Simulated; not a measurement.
**W, fcc: geometry optimisation**

These are results of an electronic-structure code, DFT, PBEsol, plane waves (420 eV) with PAW, scalar-relativistic, not measurements. (PAW data from PBE, frozen cores regenerated.)

k-point mesh 14×14×14, Fermi-Dirac smearing 0.1 eV, no spin polarisation. Cell and atoms relax.

Starting structure:

```yaml
crystal:
  lattice:
    - [0.00000, 1.99362, 1.99362]
    - [1.99362, 0.00000, 1.99362]
    - [1.99362, 1.99362, 0.00000]
  atoms:
    - { symbol: W, position: [0.00000, 0.00000, 0.00000] }
```

Question: The pressure at the start is 2.8 GPa. By how much does the volume change?

Answer: From 15.85 to 15.99 Å³ per atom, 0.9 %. The final cell has a = 3.999 Å.

Question: How much energy does the relaxation gain?

Answer: 1.2 meV per atom.

Run time: the PBEsol relaxation behind this took 2.8 s of wall time on 2 threads (processor not recorded). The program was a development build.
